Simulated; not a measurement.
**KTe4Au2, before and after**

A trial structure of KTe4Au2 was built thus: K between sheets of the Te2Pt type, stage 2 (P3m1, No. 156) (host Te2Au; sites filled 1 of 1). A sheet's type names the database crystal that the layer was cut from. The dimensions are guesses.

start.cif

```cif
data_structure
_symmetry_space_group_name_H-M 'P3m1'
_symmetry_Int_Tables_number 156
_cell_length_a 4.0173
_cell_length_b 4.0173
_cell_length_c 13.0564
_cell_angle_alpha 90.000
_cell_angle_beta 90.000
_cell_angle_gamma 120.000
_cell_volume 182.48
loop_
_atom_site_label
_atom_site_type_symbol
_atom_site_symmetry_multiplicity
_atom_site_Wyckoff_symbol
_atom_site_fract_x
_atom_site_fract_y
_atom_site_fract_z
_atom_site_occupancy
K1 K 1 b 0.33333 0.66667 0.36903 1
Te1 Te 1 b 0.33333 0.66667 0.00000 1
Te2 Te 1 c 0.66667 0.33333 0.21103 1
Te3 Te 1 c 0.66667 0.33333 0.52703 1
Te4 Te 1 b 0.33333 0.66667 0.73806 1
Au1 Au 1 a 0.00000 0.00000 0.10672 1
Au2 Au 1 a 0.00000 0.00000 0.63375 1
```

All numbers below come from DFT PBE+D3(BJ), scalar-relativistic, plane waves, PAW. Cutoff 420 eV, Gaussian smearing, Γ-centred meshes. Cell and atoms relax first on a coarse mesh and then on a finer one. In between, the cell is made exact in the group found at 0.06 Å. In metals the finer mesh still leaves noise of several meV/atom or more. The steps can't lower the symmetry of their start. No spin polarisation.

end.cif

```cif
data_structure
_symmetry_space_group_name_H-M 'P-6m2'
_symmetry_Int_Tables_number 187
_cell_length_a 4.2412
_cell_length_b 4.2412
_cell_length_c 13.6265
_cell_angle_alpha 90.000
_cell_angle_beta 90.000
_cell_angle_gamma 120.000
_cell_volume 212.28
loop_
_atom_site_label
_atom_site_type_symbol
_atom_site_symmetry_multiplicity
_atom_site_Wyckoff_symbol
_atom_site_fract_x
_atom_site_fract_y
_atom_site_fract_z
_atom_site_occupancy
K1 K 1 a 0.00000 0.00000 0.00000 1
Te1 Te 2 g 0.00000 0.00000 0.60131 1
Te2 Te 2 h 0.33333 0.66667 0.81638 1
Au1 Au 2 i 0.66667 0.33333 0.71340 1
```

The symmetry goes from P3m1 (No. 156) to P-6m2 (No. 187). The volume per atom grows by 16.3 %, from 26.1 to 30.3 Å³. The shortest distance goes from 2.69 Å (Te–Au) to 2.76 Å (Te–Te). The energy falls by about 0.26 eV/atom (the start's value is from the coarse mesh). The end is written in a standard setting, so origin, axes and order of atoms can differ from the start's.

For KTe4Au2, the volume per atom is 30.33 Å³, the density is 7.38 g/cm³ and the energy over the elements is −0.15 eV/atom. The gap on the 12×12×4 mesh of the 7-atom cell is 0 eV (a metal).

Energies over the elements count from the elements' standard structures at the same level, with no fitted energy shifts. It lies below the elements, which doesn't yet make it stable against other compounds or structures.

The last run used Gaussian smearing of 0.10 eV. These runs have no spin–orbit coupling, which can matter for Au and Te. The cell is a metal run without spin; a magnetic state may lie lower. Symmetry constrained the relaxation, so the result can be a saddle point. In all, the 3 runs took 9.7 min on 1 thread of Arm Neoverse V2 (shared host).
